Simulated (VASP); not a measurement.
# LuH3 (Fm-3m) in VASP: a series of runs, part 2 of 2

VASP 6.6.1. The steps go on from the part before.

## (3) Single point, PBEsol

This run uses another cell than the first one, of 7.53 Å³/atom, 0.723 times its volume.

Contents of INCAR:

```
SYSTEM = LuH3
ALGO = Normal
EDIFF = 1E-6
ENCUT = 520
GGA = PS
ISIF = 2
ISMEAR = 0
LASPH = .TRUE.
LCHARG = .FALSE.
LREAL = .FALSE.
LWAVE = .FALSE.
NBANDS = 22
NELM = 100
PREC = Accurate
SIGMA = 0.05
```

Contents of KPOINTS:

```
k-points
0
G
  10 10 10
  0 0 0
```

Contents of POSCAR:

```
LuH3
1.0
    0.0000000000      2.4689880701      2.4689880701
    2.4689880701      0.0000000000      2.4689880701
    2.4689880701      2.4689880701      0.0000000000
Lu H
1 3
Direct
    0.0000000000      0.0000000000      0.0000000000
    0.5000000000      0.5000000000      0.5000000000
    0.2500000000      0.2500000000      0.2500000000
    0.7500000000      0.7500000000      0.7500000000
```

Potentials or basis: VASP PAW PBE potentials, release 64 (Lu, H).

Command:

```console
> cat potpaw_PBE.64/Lu/POTCAR potpaw_PBE.64/H/POTCAR > POTCAR
> mpirun -np 1 vasp_std > vasp.out
```

OUTCAR:

```text
SYSTEM = LuH3
   EDIFF = 1E-6
   ENCUT = 520
   GGA = PS
   ISIF = 2
   ISMEAR = 0
   LASPH = .TRUE.
   LREAL = .FALSE.
   NELM = 100
   PREC = Accurate

 ion  position               nearest neighbor table
   1  0.000  0.000  0.000-   4 2.14   4 2.14   4 2.14   3 2.14   4 2.14   3 2.14   3 2.14   3 2.14

   2  0.500  0.500  0.500-
   3  0.250  0.250  0.250-   1 2.14   1 2.14   1 2.14   1 2.14
   4  0.750  0.750  0.750-   1 2.14   1 2.14   1 2.14   1 2.14

  LATTYP: Found a face centered cubic cell.
 ALAT       =     4.9379761402

  Lattice vectors:

 A1 = (   0.0000000000,   2.4689880701,   2.4689880701)
 A2 = (   2.4689880701,   0.0000000000,   2.4689880701)
 A3 = (   2.4689880701,   2.4689880701,   0.0000000000)

Analysis of symmetry for initial positions (statically):
=====================================================================
 Subroutine PRICEL returns:
 Original cell was already a primitive cell.

 Routine SETGRP: Setting up the symmetry group for a
 face centered cubic supercell.

 Subroutine GETGRP returns: Found 48 space group operations
 (whereof 48 operations were pure point group operations)
 out of a pool of 48 trial point group operations.

The static configuration has the point symmetry O_h .

Analysis of symmetry for dynamics (positions and initial velocities):
=====================================================================
 Subroutine PRICEL returns:
 Original cell was already a primitive cell.

 Routine SETGRP: Setting up the symmetry group for a
 face centered cubic supercell.

 Subroutine GETGRP returns: Found 48 space group operations
 (whereof 48 operations were pure point group operations)
 out of a pool of 48 trial point group operations.

[... 120 lines left out ...]
   EFERMI_NEDOS =   21; number of points for ismear=-14 and -15
   IALGO  =     38    algorithm
   IMIX   =      4    mixing-type and parameters
     AMIX     =   0.40;   BMIX     =  1.00
     AMIX_MAG =   1.60;   BMIX_MAG =  1.00
  volume/ion in A,a.u.               =       7.53        50.78
  Fermi-wavevector in a.u.,A,eV,Ry     =   1.598080  3.019933 34.747371  2.553860
  Thomas-Fermi vector in A             =   2.695586
   LORBIT       =      0    0 simple, 1 ext, 2 COOP (PROOUT), +10 PAW based schemes
   GGA     = PS    functional components
   LHFCALC =     F    Hartree Fock is set to
   AEXX    =    0.0000 exact exchange contribution
   IVDW    =     0    specifies the selected vdW correction
   LEPSILON=     F    determine dielectric tensor
   LRPA    =     F    only Hartree local field effects (RPA)
 non-spin polarized calculation
 Gauss-broadening in eV      SIGMA  =   0.05
  energy-cutoff  :      520.00
  volume of cell :       30.10
 maximum number of plane-waves:       869
 NGX is ok and might be reduce to    28
   NGX = 13   NGY = 13   NGZ = 13

 number of electron      27.9999997 magnetization

 Free energy of the ion-electron system (eV)
  ---------------------------------------------------
  ext. energy  EPLUGINS =         0.00000000
  ---------------------------------------------------
  free energy    TOTEN  =       -17.05839331 eV

  energy without entropy =      -17.05782492  energy(sigma->0) =      -17.05810912

 E-fermi :   4.4513     XC(G=0): -11.9816

 val. band max:        4.4238735805   @ k =   0.4000   0.0000   0.0000
 cond. band min:       4.4713409410   @ k =   0.2000   0.0000   0.0000
 fundamental gap:      0.0474673605
 Fermi energy:         4.4513216741

 k-point     1 :       0.0000    0.0000    0.0000
  band No.  band energies     occupation
      1     -52.7668      2.00000
      2     -23.2646      2.00000
      3     -23.2646      2.00000
      4     -23.2646      2.00000
      5      -7.4647      2.00000
      6      -1.9042      2.00000
[... 589 lines left out ...]
     21      12.8786      0.00000
     22      14.1178      0.00000

 [... further k-points ...]

------------------------ aborting loop because EDIFF is reached ----------------------------------------

  FORCE on cell =-STRESS in cart. coord.  units (eV):
  Direction    XX          YY          ZZ          XY          YZ          ZX
  --------------------------------------------------------------------------------------
  -------------------------------------------------------------------------------------
  Total        0.0309706      0.0309706      0.0309706      0.0000000      0.0000000     -0.0000000
  in kB        1.6484397      1.6484397      1.6484397      0.0000000      0.0000000     -0.0000000
  external PRESSURE =       1.6484397 kB  Pullay stress =       0.0000000 kB

 VOLUME and BASIS-vectors are now :
 -----------------------------------------------------------------------------
  energy-cutoff  :      520.00
  volume of cell :       30.10
      direct lattice vectors                 reciprocal lattice vectors
     0.000000000  2.468988070  2.468988070    -0.202512117  0.202512117  0.202512117
     2.468988070  0.000000000  2.468988070     0.202512117 -0.202512117  0.202512117
     2.468988070  2.468988070  0.000000000     0.202512117  0.202512117 -0.202512117

 POSITION                                       TOTAL-FORCE (eV/Angst)
 -----------------------------------------------------------------------------------
      0.00000      0.00000      0.00000         0.000000      0.000000      0.000000
      2.46899      2.46899      2.46899         0.000000      0.000000      0.000000
      1.23449      1.23449      1.23449        -0.000000     -0.000000     -0.000000
      3.70348      3.70348      3.70348         0.000000      0.000000      0.000000
 -----------------------------------------------------------------------------------
    total drift:                               -0.000000     -0.000000      0.000000

  FREE ENERGIE OF THE ION-ELECTRON SYSTEM (eV)
  ---------------------------------------------------
  free  energy   TOTEN  =       -17.0583933130 eV

  energy  without entropy=      -17.0578249244  energy(sigma->0) =      -17.05810912
```

OSZICAR:

```text
N       E                     dE             d eps       ncg     rms          rms(c)
DAV:   1     0.104405557538E+03    0.10441E+03   -0.11268E+04  2738   0.424E+03
DAV:   2    -0.929644664607E+01   -0.11370E+03   -0.10872E+03  2394   0.451E+02
DAV:   3    -0.177374632713E+02   -0.84410E+01   -0.83584E+01  2332   0.783E+01
DAV:   4    -0.179740202636E+02   -0.23656E+00   -0.23610E+00  2694   0.121E+01
DAV:   5    -0.179794785331E+02   -0.54583E-02   -0.54578E-02  2464   0.176E+00    0.809E+00
DAV:   6    -0.172210167013E+02    0.75846E+00   -0.11568E+00  3274   0.349E+01    0.415E+00
DAV:   7    -0.170622578897E+02    0.15876E+00   -0.31901E-01  3068   0.531E+00    0.102E+00
DAV:   8    -0.170578471558E+02    0.44107E-02   -0.37137E-02  3136   0.172E+00    0.242E-01
DAV:   9    -0.170582764808E+02   -0.42933E-03   -0.14955E-03  3198   0.343E-01    0.864E-02
DAV:  10    -0.170583876752E+02   -0.11119E-03   -0.19428E-04  3452   0.153E-01    0.337E-02
DAV:  11    -0.170583927718E+02   -0.50966E-05   -0.12121E-05  2716   0.607E-02    0.115E-02
DAV:  12    -0.170583933130E+02   -0.54123E-06   -0.19982E-06  2112   0.235E-02
   1 F= -.17058393E+02 E0= -.17058109E+02  d E =-.568389E-03
```

It took 15 s on 1 thread of Intel Xeon 6975P-C (Granite Rapids), shared host; peak memory 0.18 GiB.

Results:

```yaml
Free_energy: -17.0584 eV
Pressure: 0.2 GPa
Band_gap_on_the_k_mesh: none (metal or under the smearing width)
```

Caveat: the PAW data sets were made with another functional, which shifts forces and pressure a little.
